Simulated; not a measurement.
Formulas on structure types

Method: DFT PBE, scalar-relativistic, plane waves, PAW. All cells share a 420 eV cutoff and Γ-centred k meshes spaced at most 0.3 Å⁻¹ (0.19 for metals, 2π included).

Each formula was placed on the sites of the named type and relaxed at zero pressure without lowering the symmetry. No run is spin-polarised. The smearing is 0.1 eV for metals and 0.01 to 0.02 eV otherwise. Energies over the elements count from the elements' standard structures at the same level (O₂ as a molecule), with no empirical corrections.

The k mesh leaves about 4 meV/atom of noise in metals. Spin–orbit coupling is left out.

```
formula started on type final group a or a / b (Å) c (Å) V (Å³/atom) E over elements (eV/atom) gap on mesh (eV)
NaSrBr3          calcite R-3c            7.91  18.23         32.9                      -1.81              3.44
   TiO3             AlF3         R-3m            5.26   7.14         14.2                          ?              0.00
  Cu3Os Cu3Au (L1_2) Pm-3m            3.70   3.70         12.6                       0.41              0.00
   SrOs CuAu (L1_0) P4/mmm               ?      ?            ?                       1.19              0.00
  Zr2Mo AlB2       P6/mmm               ?      ?            ?                       0.26              0.00
```

(1) E over elements (eV/atom) of TiO3 on the AlF3 type?

(2) Cell and volume of SrOs on the CuAu (L1_0) type?

(3) Cell and volume of Zr2Mo on the AlB2 type?

Answers

(1) -1.62

(2) a = 3.01 Å, c = 4.79 Å, V = 21.6 Å³/atom

(3) a = 4.91 Å, c = 2.83 Å, V = 19.7 Å³/atom

Time and hardware: 14 timed runs behind this needed 2.2 s to 3.1 min of wall time each (median 11 s), on 1 to 4 threads of various Arm Neoverse and Intel Xeon processors (where recorded). Some hosts were shared with other jobs. The program was a development build.
